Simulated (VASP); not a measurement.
# AlAs (P6_3/mmc) in VASP: further runs

Aim: see how the results for AlAs move with the level of theory and the settings. Levels: PBE, r2SCAN. Tasks: single point, relaxation of cell and atoms.

All numbers are computed with VASP 6.6.1; they aren't measurements. Logs are shortened: lines on timing, memory, paths and dates and some standing lists are left out, and cuts for length are marked.

## 1. Starting point

Symmetry: P6_3/mmc, No. 194, hexagonal system. Conventional cell: a = 3.788 Å, b = 3.788 Å, c = 5.972 Å, α = 90.00°, β = 90.00°, γ = 120.00°. Al (site symmetry -3m) is surrounded by 6 As at 2.65 Å and 2 Al at 2.99 Å. As (site symmetry -6m2) has 6 Al at 2.65 Å as nearest neighbours.

The cell was built by a generator and needn't be a form met in nature.

## 2. Single point, PBE

Contents of INCAR:

```
SYSTEM = AlAs
PREC = Accurate
ENCUT = 520
EDIFF = 1E-6
ISMEAR = -1
SIGMA = 0.02
LREAL = .False.
LASPH = .True.
NELM = 100
ALGO = Fast
ISIF = 2
LWAVE = .False.
LCHARG = .False.
GGA = PE
NBANDS = 16
```

Contents of KPOINTS:

```
regular mesh
0
Gamma
  12 12 4
  0 0 0
```

Contents of POSCAR:

```
AlAs
1.0
    3.7884155338      0.0000000000      0.0000000000
   -1.8942077669      3.2808640923      0.0000000000
    0.0000000000      0.0000000000      5.9718334765
Al As
2 2
Direct
    0.0000000000      0.0000000000      0.0000000000
    0.0000000000      0.0000000000      0.5000000000
    0.3333333333      0.6666666667      0.2500000000
    0.6666666667      0.3333333333      0.7500000000
```

Potentials or basis: VASP PAW PBE potentials, release 64 (Al, As).

On the command line:

```
$ cat potpaw_PBE.64/Al/POTCAR potpaw_PBE.64/As/POTCAR > POTCAR
$ mpirun -np 1 vasp_std > vasp.out
```

OUTCAR:

```text
SYSTEM = AlAs
   PREC = Accurate
   ENCUT = 520
   EDIFF = 1E-6
   ISMEAR = -1
   LREAL = .False.
   LASPH = .True.
   NELM = 100
   ISIF = 2
   GGA = PE

 ion  position               nearest neighbor table
   1  0.000  0.000  0.000-   3 2.65   4 2.65   3 2.65   4 2.65   4 2.65   3 2.65   2 2.99   2 2.99

   2  0.000  0.000  0.500-   3 2.65   4 2.65   3 2.65   4 2.65   4 2.65   3 2.65   1 2.99   1 2.99

   3  0.333  0.667  0.250-   1 2.65   2 2.65   1 2.65   2 2.65   1 2.65   2 2.65
   4  0.667  0.333  0.750-   1 2.65   2 2.65   1 2.65   2 2.65   1 2.65   2 2.65

  LATTYP: Found a hexagonal cell.
 ALAT       =     3.7884155338
 C/A-ratio  =     1.5763406689

  Lattice vectors:

 A1 = (   3.7884155338,   0.0000000000,   0.0000000000)
 A2 = (  -1.8942077669,   3.2808640923,   0.0000000000)
 A3 = (   0.0000000000,   0.0000000000,   5.9718334765)

Analysis of symmetry for initial positions (statically):
=====================================================================
 Subroutine PRICEL returns:
 Original cell was already a primitive cell.

 Routine SETGRP: Setting up the symmetry group for a
 hexagonal supercell.

 Subroutine GETGRP returns: Found 24 space group operations
 (whereof 12 operations were pure point group operations)
 out of a pool of 24 trial point group operations.

The static configuration has the point symmetry D_3d.
 The point group associated with its full space group is D_6h.

Analysis of symmetry for dynamics (positions and initial velocities):
=====================================================================
 Subroutine PRICEL returns:
 Original cell was already a primitive cell.

 Routine SETGRP: Setting up the symmetry group for a
 hexagonal supercell.

 Subroutine GETGRP returns: Found 24 space group operations
 (whereof 12 operations were pure point group operations)
 out of a pool of 24 trial point group operations.

The dynamic configuration has the point symmetry D_3d.
 The point group associated with its full space group is D_6h.

 Subroutine INISYM returns: Found 24 space group operations
 (whereof 12 operations are pure point group operations),
 and found     1 'primitive' translations

----------------------------------------------------------------------------------------

                                     Primitive cell

  volume of cell :      74.2256

  direct lattice vectors                    reciprocal lattice vectors
     3.788415534  0.000000000  0.000000000     0.263962596  0.152398876  0.000000000
    -1.894207767  3.280864092  0.000000000     0.000000000  0.304797752  0.000000000
[... 95 lines left out ...]
   ISIF   =      2    stress and relaxation
   ISYM   =      2    0-nonsym 1-usesym 2-fastsym
   POTIM  = 0.5000    time-step for ionic-motion
   TEBEG  =    0.0;   TEEND  =   0.0 temperature during run
   PSTRESS=    0.0 pullay stress
   NELECT =      16.0000    total number of electrons
   NUPDOWN=      -1.0000    fix difference up-down
   EMIN   =  10.00;   EMAX   =-10.00  energy-range for DOS
   EFERMI =   0.00;   METHOD = LEGACY
   ISMEAR =    -1;   SIGMA  =   0.02  broadening in eV -4-tet -1-fermi 0-gaus
   EFERMI_NEDOS =   21; number of points for ismear=-14 and -15
   IALGO  =     68    algorithm
   IMIX   =      4    mixing-type and parameters
     AMIX     =   0.40;   BMIX     =  1.00
     AMIX_MAG =   1.60;   BMIX_MAG =  1.00
  volume/ion in A,a.u.               =      18.56       125.22
  Fermi-wavevector in a.u.,A,eV,Ry     =   0.981590  1.854937 13.109482  0.963520
  Thomas-Fermi vector in A             =   2.112609
   LORBIT       =      0    0 simple, 1 ext, 2 COOP (PROOUT), +10 PAW based schemes
   GGA     = PE    functional components
   LHFCALC =     F    Hartree Fock is set to
   AEXX    =    0.0000 exact exchange contribution
   IVDW    =     0    specifies the selected vdW correction
   LEPSILON=     F    determine dielectric tensor
   LRPA    =     F    only Hartree local field effects (RPA)
 non-spin polarized calculation
 RMM-DIIS sequential band-by-band and
  energy-cutoff  :      520.00
  volume of cell :       74.23
 maximum number of plane-waves:      2031
   NGX = 15   NGY = 15   NGZ = 23

 number of electron      16.0000000 magnetization

 Free energy of the ion-electron system (eV)
  ---------------------------------------------------
  ext. energy  EPLUGINS =         0.00000000
  ---------------------------------------------------
  free energy    TOTEN  =       -17.80184572 eV

  energy without entropy =      -17.80073118  energy(sigma->0) =      -17.80128845

 E-fermi :   6.2806     XC(G=0): -10.1356

 val. band max:        6.2765898863   @ k =   0.0833   0.0000   0.0000
 cond. band min:       6.2995184091   @ k =   0.2500   0.0000   0.0000
 fundamental gap:      0.0229285228
 Fermi energy:         6.2806249184

 k-point     1 :       0.0000    0.0000    0.0000
  band No.  band energies     occupation
      1      -6.8964      2.00000
      2      -4.5329      2.00000
      3      -0.7451      2.00000
      4       5.7874      2.00000
      5       5.7874      2.00000
      6       5.9259      2.00000
[... 433 lines left out ...]
      3       0.2713      2.00000
      4       1.2849      2.00000
      5       2.3395      2.00000
      6       4.0179      2.00000
[... 8 lines left out ...]
     15      14.0466      0.00000
     16      14.5616      0.00000

 [... further k-points ...]

------------------------ aborting loop because EDIFF is reached ----------------------------------------

  FORCE on cell =-STRESS in cart. coord.  units (eV):
  Direction    XX          YY          ZZ          XY          YZ          ZX
  --------------------------------------------------------------------------------------
  -------------------------------------------------------------------------------------
  Total        0.1033201      0.1033201      0.0941992      0.0000000      0.0000000      0.0000000
  in kB        2.2301899      2.2301899      2.0333134      0.0000000      0.0000000      0.0000000
  external PRESSURE =       2.1645644 kB  Pullay stress =       0.0000000 kB

 VOLUME and BASIS-vectors are now :
 -----------------------------------------------------------------------------
  energy-cutoff  :      520.00
  volume of cell :       74.23
      direct lattice vectors                 reciprocal lattice vectors
     3.788415534  0.000000000  0.000000000     0.263962596  0.152398876  0.000000000
    -1.894207767  3.280864092  0.000000000     0.000000000  0.304797752  0.000000000
     0.000000000  0.000000000  5.971833476     0.000000000  0.000000000  0.167452760

 POSITION                                       TOTAL-FORCE (eV/Angst)
 -----------------------------------------------------------------------------------
      0.00000      0.00000      0.00000        -0.000000      0.000000     -0.000000
      0.00000      0.00000      2.98592        -0.000000      0.000000     -0.000000
     -0.00000      2.18724      1.49296        -0.000000      0.000000      0.000000
      1.89421      1.09362      4.47888         0.000000     -0.000000      0.000000
 -----------------------------------------------------------------------------------
    total drift:                                0.000000     -0.000000     -0.000000

  FREE ENERGIE OF THE ION-ELECTRON SYSTEM (eV)
  ---------------------------------------------------
  free  energy   TOTEN  =       -17.8018457186 eV

  energy  without entropy=      -17.8007311786  energy(sigma->0) =      -17.80128845
```

stdout:

```text
POSCAR found type information on POSCAR AlAs
 POSCAR found :  2 types and       4 ions
 scaLAPACK will be used
 LDA part: xc-table for (Slater+PW92), standard interpolation
 POSCAR, INCAR and KPOINTS ok, starting setup
 FFT: planning ... GRIDC
 FFT: planning ... GRID_SOFT
 FFT: planning ... GRID
 WAVECAR not read
 entering main loop
```

Wall time 37 s (1 thread of Intel Xeon Platinum 8375C at 2.90GHz (Ice Lake), shared host); peak memory 0.22 GiB.

Results:

```
Free energy            : -17.8018 eV
Pressure               : 0.2 GPa
Band gap on the k mesh : none (metal or under the smearing width)
```

## 3. Relaxation of cell and atoms, PBE

This run uses another cell than the first one, of 15.70 Å³/atom, 0.846 times its volume.

Contents of INCAR:

```
ALGO = Fast ; EDIFF = 1E-6
EDIFFG = -0.005 ; ENCUT = 600
GGA = PE ; IBRION = 2
ISIF = 3 ; ISMEAR = -1
LASPH = T ; LCHARG = F
LREAL = F ; LWAVE = F
NELM = 100 ; NSW = 80
PREC = Accurate ; SIGMA = 0.02
```

Contents of KPOINTS:

```
k-points
0
Gamma
  12 12 4
```

Contents of POSCAR:

```
AlAs
1.0
    3.5434836900      0.0000000000      0.0000000000
   -1.7717418450      3.0687468934      0.0000000000
    0.0000000000      0.0000000000      5.7758784147
Al As
2 2
Direct
    0.0000000000      0.0000000000      0.0000000000
    0.0000000000      0.0000000000      0.5000000000
    0.3333333333      0.6666666667      0.2500000000
    0.6666666667      0.3333333333      0.7500000000
```

Potentials or basis: VASP PAW PBE potentials, release 64 (Al, As).

On the command line:

```
$ cat potpaw_PBE.64/Al/POTCAR potpaw_PBE.64/As/POTCAR > POTCAR
$ mpirun -np 1 vasp_std > vasp.out
```

OUTCAR:

```text
EDIFF = 1E-6
   EDIFFG = -0.005
   ENCUT = 600
   GGA = PE
   IBRION = 2
   ISIF = 3
   ISMEAR = -1
   LASPH = T
   LREAL = F
   NELM = 100
   NSW = 80
   PREC = Accurate

 ion  position               nearest neighbor table
   1  0.000  0.000  0.000-   3 2.50   4 2.50   3 2.50   4 2.50   4 2.50   3 2.50   2 2.89   2 2.89

   2  0.000  0.000  0.500-   3 2.50   4 2.50   3 2.50   4 2.50   4 2.50   3 2.50   1 2.89   1 2.89

   3  0.333  0.667  0.250-   1 2.50   2 2.50   1 2.50   2 2.50   1 2.50   2 2.50
   4  0.667  0.333  0.750-   1 2.50   2 2.50   1 2.50   2 2.50   1 2.50   2 2.50

  LATTYP: Found a hexagonal cell.
 ALAT       =     3.5434836900
 C/A-ratio  =     1.6300000000

  Lattice vectors:

 A1 = (   3.5434836900,   0.0000000000,   0.0000000000)
 A2 = (  -1.7717418450,   3.0687468934,   0.0000000000)
 A3 = (   0.0000000000,   0.0000000000,   5.7758784147)

Analysis of symmetry for initial positions (statically):
=====================================================================
 Subroutine PRICEL returns:
 Original cell was already a primitive cell.

 Routine SETGRP: Setting up the symmetry group for a
 hexagonal supercell.

 Subroutine GETGRP returns: Found 24 space group operations
 (whereof 12 operations were pure point group operations)
 out of a pool of 24 trial point group operations.

The static configuration has the point symmetry D_3d.
 The point group associated with its full space group is D_6h.

[... 177 lines left out ...]
  external PRESSURE =     202.7439017 kB  Pullay stress =       0.0000000 kB
[... 25 lines left out ...]
--------------------------------------- Ionic step        2  -------------------------------------------

 number of electron      15.9999998 magnetization

 E-fermi :   5.1404     XC(G=0):  -9.7137

 val. band max:        5.1352725260   @ k =   0.3333   0.2500   0.2500
 cond. band min:       5.1517047020   @ k =   0.0833  -0.0000   0.2500
 fundamental gap:      0.0164321760
 Fermi energy:         5.1403876683

 k-point     1 :       0.0000    0.0000    0.0000
  band No.  band energies     occupation
      1      -7.2352      2.00000
      2      -5.2921      2.00000
      3      -1.3192      2.00000
      4       4.8881      1.99999
      5       4.8881      1.99999
      6       4.9550      1.99981
      7       4.9550      1.99981
      8       5.4370      0.00000
      9       5.6427      0.00000
     10       7.1967      0.00000
     11      10.0489      0.00000
     12      10.3065      0.00000
[... 610 lines left out ...]
--------------------------------------- Ionic step        9  -------------------------------------------

 number of electron      16.0000000 magnetization

 Free energy of the ion-electron system (eV)
  ---------------------------------------------------
  ext. energy  EPLUGINS =         0.00000000
  ---------------------------------------------------
  free energy    TOTEN  =       -17.80171767 eV

  energy without entropy =      -17.80063953  energy(sigma->0) =      -17.80117860

 E-fermi :   6.2549     XC(G=0): -10.1255

 val. band max:        6.2479114143   @ k =   0.0833  -0.0000   0.0000
 cond. band min:       6.2730383963   @ k =   0.2500  -0.0000   0.0000
 fundamental gap:      0.0251269820
 Fermi energy:         6.2549042204

 k-point     1 :       0.0000    0.0000    0.0000
  band No.  band energies     occupation
      1      -6.9041      2.00000
      2      -4.5468      2.00000
      3      -0.7540      2.00000
      4       5.7606      2.00000
      5       5.7606      2.00000
      6       5.8969      2.00000
      7       5.8969      2.00000
      8       6.9748      0.00000
      9       7.2404      0.00000
     10       8.3905      0.00000
     11      11.2924      0.00000
     12      11.2924      0.00000
[... 376 lines left out ...]
  FREE ENERGIE OF THE ION-ELECTRON SYSTEM (eV)
  ---------------------------------------------------
  free  energy   TOTEN  =       -17.8017176661 eV

  energy  without entropy=      -17.8006395319  energy(sigma->0) =      -17.80117860

 reached required accuracy - stopping structural energy minimisation
```

CONTCAR:

```text
AlAs
   1.00000000000000
     3.7923036481503209    0.0000000000000000    0.0000000000000000
    -1.8961518240751605    3.2842312981191131   -0.0000000000000000
     0.0000000000000000   -0.0000000000000000    5.9742057025738271
  Al              As
     2     2
Direct
     0.0000000000000000    0.0000000000000000    0.0000000000000000
     0.0000000000000000    0.0000000000000000    0.5000000000000000
     0.3333333332999970    0.6666666667000030    0.2500000000000000
     0.6666666667000030    0.3333333332999970    0.7500000000000000

  0.00000000E+00  0.00000000E+00  0.00000000E+00
  0.00000000E+00  0.00000000E+00  0.00000000E+00
  0.00000000E+00  0.00000000E+00  0.00000000E+00
  0.00000000E+00  0.00000000E+00  0.00000000E+00
```

Run time: 2.3 min. Hardware: 1 thread of Intel Xeon Platinum 8375C at 2.90GHz (Ice Lake), shared host; peak memory 0.23 GiB.

Results:

```yaml
Free_energy: -17.8017 eV
Relaxed_volume: 18.60 Å³/atom
Relaxed_cell: a = 3.792 Å, b = 3.792 Å, c = 5.974 Å, α = 90.00°, β = 90.00°, γ = 120.00°
Space_group_after_relaxing_to_0.05_Å: P6_3/mmc (No. 194)
Energy_gained_by_relaxing: 160.9 meV/atom
Ionic_steps: 9
Pressure_after_relaxing: 0.0 GPa
Band_gap_on_the_k_mesh: none (metal or under the smearing width)
```

The path:
```csv
step,energy change (eV),largest force (eV/Å),pressure (GPa),volume (Å³)
1,0.0000,0.0000,20.27,62.81
2,-0.4425,0.0000,-6.88,82.65
3,-0.6357,0.0000,-0.08,74.42
4,-0.6415,0.0000,-0.02,74.38
5,-0.6437,0.0000,0.07,74.34
6,-0.6438,0.0000,0.09,74.33
7,-0.6438,0.0000,0.09,74.33
8,-0.6438,0.0000,-0.05,74.45
9,-0.6438,0.0000,0.00,74.41
```

Final structure:
```
Al As
1.0
     3.79230    0.00000    0.00000
    -1.89615    3.28423    0.00000
     0.00000    0.00000    5.97421
Al As
2 2
Direct
  0.00000 0.00000 0.00000
  0.00000 0.00000 0.50000
  0.33333 0.66667 0.25000
  0.66667 0.33333 0.75000
```

Caveat: the volume moved by over 15 % at a fixed basis, so the end points are rough.

[end of part 1 of 2]
